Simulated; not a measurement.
CaFe2P2 (ThCr2Si2-type structure)

Level of theory: DFT, PBE, scalar-relativistic, collinear spin; plane waves to 420 eV with PAW datasets, Γ-centred 10×10×10 mesh, 0.05 eV Gaussian smearing; PAW files: the program's generated set soft_2.

```yaml
crystal:
  lattice:
    - [-1.91351, 1.91351, 4.95743]
    - [1.91351, -1.91351, 4.95743]
    - [1.91351, 1.91351, -4.95743]
  atoms:
    - { symbol: Ca, position: [0.00000, 0.00000, 0.00000] }
    - { symbol: Fe, position: [0.75000, 0.25000, 0.50000] }
    - { symbol: Fe, position: [0.25000, 0.75000, 0.50000] }
    - { symbol: P, position: [0.35932, 0.35932, 0.00000] }
    - { symbol: P, position: [0.64068, 0.64068, 0.00000] }
```

The start was a prototype's sites filled with these elements; the Crystallography Open Database holds the compound in this structure.

Magnetic state: non-magnetic, site spin moments none.

Problem. Which orbitals carry the states at the Fermi level, and how many states are there?

Solution. Within 0.1 eV of it: Fe 3d 73 %, P 3p 19 % (shares among the projected shells). The density of states at the Fermi level is about 2 states/eV per cell, averaged over 0.3 eV.

Density of states (tetrahedra, averaged over 0.4 eV; states/eV per cell of 5 atoms; energy in eV from the Fermi level; projections on Löwdin-orthogonalised atomic orbitals, summed over sites):

| E | total | P 3p | Fe 3d up | Fe 3d down | Fe 4s | P 3s |
| --- | --- | --- | --- | --- | --- | --- |
| -6.45 | 0.0 | 0.0 | 0.0 | 0.0 | 0.0 | 0.0 |
| -6.05 | 3.3 | 2.1 | 0.3 | 0.3 | 0.4 | 0.1 |
| -5.65 | 3.0 | 1.9 | 0.3 | 0.3 | 0.3 | 0.1 |
| -5.25 | 1.5 | 0.9 | 0.2 | 0.2 | 0.1 | 0.1 |
| -4.85 | 2.2 | 1.3 | 0.3 | 0.3 | 0.1 | 0.1 |
| -4.45 | 3.6 | 2.3 | 0.5 | 0.5 | 0.1 | 0.0 |
| -4.05 | 5.2 | 2.9 | 1.0 | 1.0 | 0.1 | 0.0 |
| -3.65 | 5.5 | 3.2 | 1.0 | 1.0 | 0.0 | 0.1 |
| -3.25 | 2.8 | 1.4 | 0.6 | 0.6 | 0.0 | 0.1 |
| -2.85 | 3.6 | 0.8 | 1.2 | 1.2 | 0.0 | 0.0 |
| -2.45 | 2.3 | 0.1 | 1.0 | 1.0 | 0.0 | 0.0 |
| -2.05 | 3.0 | 0.1 | 1.3 | 1.3 | 0.0 | 0.0 |
| -1.65 | 3.5 | 0.2 | 1.5 | 1.5 | 0.0 | 0.0 |
| -1.25 | 7.0 | 0.2 | 3.1 | 3.1 | 0.1 | 0.0 |
| -0.85 | 6.6 | 0.3 | 2.9 | 2.9 | 0.0 | 0.1 |
| -0.45 | 5.4 | 0.3 | 2.3 | 2.3 | 0.1 | 0.1 |
| -0.05 | 2.2 | 0.3 | 0.7 | 0.7 | 0.0 | 0.1 |
| 0.35 | 2.0 | 0.4 | 0.5 | 0.5 | 0.1 | 0.1 |
| 0.75 | 5.0 | 0.9 | 1.7 | 1.7 | 0.1 | 0.1 |
| 1.15 | 4.1 | 1.1 | 1.1 | 1.1 | 0.1 | 0.1 |
| 1.55 | 2.5 | 0.9 | 0.5 | 0.5 | 0.1 | 0.1 |
| 1.95 | 2.0 | 0.7 | 0.4 | 0.4 | 0.1 | 0.1 |
| 2.35 | 1.6 | 0.6 | 0.2 | 0.2 | 0.1 | 0.1 |
| 2.75 | 1.3 | 0.5 | 0.2 | 0.2 | 0.1 | 0.0 |
| 3.15 | 1.5 | 0.5 | 0.2 | 0.2 | 0.1 | 0.0 |
| 3.55 | 1.6 | 0.3 | 0.1 | 0.1 | 0.1 | 0.1 |
| 3.95 | 4.4 | 0.4 | 0.2 | 0.2 | 0.3 | 0.2 |

The run behind this (5 atoms in its input, 3 SCF iterations) took 63 s of wall time on 4 threads of AMD EPYC 7R43 (Zen 3), with a peak memory of 1.3 GiB. Launch command: `dft run input.yaml --threads 4 --pin off --max-ram 7168MiB --backend cpu --events-out ev --progress --plain --runs-dir out`. The host was shared, and the program was a development build.
